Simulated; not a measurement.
Suppose LiBH4 takes space group Aea2 (No. 41), with Li on 8b; B on 8b; H on 8b, 8b, 8b and 8b. A trial structure of LiBH4 was built thus: 4-connected net, bridging atoms on its edges, bridges bent.

All numbers below come from DFT PBE, scalar-relativistic, plane waves, PAW. Cutoff 420 eV, Γ-centred mesh, Gaussian smearing, no spin polarisation.

The zero of energy is the elements' standard structures at the same level (H₂ as a molecule); no fitted shifts are applied.

Question: Which cell and coordinates does it relax to?

Answer:

Space group Aea2 (No. 41). a = 8.869 Å, b = 6.863 Å, c = 6.758 Å, α = 90.00°, β = 90.00°, γ = 90.00°
| atom | site | symmetry | x | y | z |
| --- | --- | --- | --- | --- | --- |
| Li | 8b | 1 | 0.1505 | 0.1786 | 0.6010 |
| B | 8b | 1 | 0.6090 | 0.7184 | 0.4256 |
| H | 8b | 1 | 0.3634 | 0.3631 | 0.5831 |
| H | 8b | 1 | 0.1226 | 0.8959 | 0.2884 |
| H | 8b | 1 | 0.1950 | 0.6424 | 0.4029 |
| H | 8b | 1 | 0.0171 | 0.2897 | 0.4233 |

Around Li lie 3 H at 1.85–1.97 Å, 3 H at 2.09–2.28 Å and 1 B at 2.33 Å; around B lie 4 H at 1.22–1.23 Å and 1 Li at 2.33 Å; around H on its first site lie 1 B at 1.23 Å, 3 H at 2.01–2.03 Å and 2 Li at 2.17–2.28 Å; H on its second site is surrounded by 1 B at 1.22 Å and 1 Li at 1.97 Å; 2 more sites not described. Another local minimum with the same sites may exist.

Question: Where does its energy lie, and is it a metal?

Answer: The energy over the elements is −0.311 eV/atom and the gap on the 4×6×6 mesh of the 24-atom cell is 6.20 eV. It lies below the elements, which doesn't yet make it stable against other compounds or structures.

The last run used Gaussian smearing of 0.02 eV. Kohn–Sham gaps at this level usually fall short of measured ones. With hydrogen, zero-point motion can shift formation energies by some tens of meV/atom. A later test with randomly moved atoms ended 8 meV/atom lower on a coarse mesh, in P1 at a loose tolerance, which is no clear verdict on its stability.

Wall time of the runs with 24 atoms in the input, where recorded: PBE single point, 8.1 s; PBE cell relaxation (2 runs), 2.8 to 17 min each. They ran on one thread of Arm Neoverse V1. Launch command: `dft run input.yaml --threads 1 --pin off --max-ram 2560MiB --backend cpu --events-out ev --progress --plain --runs-dir out`. This isn't a like-for-like benchmark. The hosts were shared, and the program was a development build.
